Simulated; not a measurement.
## Two states of GdBi₂ClO₄

```
Bi O Cl Gd
1.0
     3.87871    0.00000    0.00000
    -0.04840   -3.88040    0.00000
     0.00000    0.00000   24.11455
Bi O Cl Gd
2 4 1 1
Direct
  0.45610 0.49539 0.43818
  0.54170 0.46603 0.64752
  0.96692 0.45799 0.48321
  0.50542 0.99404 0.47718
  0.99307 0.54737 0.59932
  0.49058 0.96007 0.59535
  0.04888 0.99785 0.35248
  0.98379 0.99366 0.54566
```

Method: PBE, dipole correction along c; PAW, plane waves to 420 eV, 5×5×1 (shifted by 0.5, 0, 0 steps) mesh, fermi-dirac occupations (width 0.1 eV), atoms fixed.

State A: no moments (no spin polarisation). State B: Gd8 up (collinear spin).

**Question.** Compare the two self-consistent states.

**Answer.** State B is lower by 962.0 meV an atom at zero smearing; in free energy at this smearing B lies -921.9 meV an atom from A.

```csv
state,free energy (meV/atom),largest moment in a small sphere (μB),net moment (μB/cell),gap on mesh (eV),pressure (GPa),largest force (eV/Å)
A,921.9,0.00,0.00,metal,1.3,3.77
B,0.0,6.72,6.72,metal,1.8,4.28
```

Origin: a slab in vacuum, so it need not be a known compound. Caveats: the exchange-correlation potential is rough where the density is thin; semilocal functionals often miss the gap of such magnets; the k mesh is coarse if the cell is a metal; atoms or cell far from equilibrium; stress is the mean over slab and vacuum; f shells without a U or exact exchange are poorly placed; open f shell without moments; odd electron count without spin polarisation, so a magnetic state may lie lower.

Of two timed runs behind this (inputs of 8 atoms), the shorter took 2.2 min of wall time and the longer 2.6 min, on one thread (processor not recorded). The program was a development build.
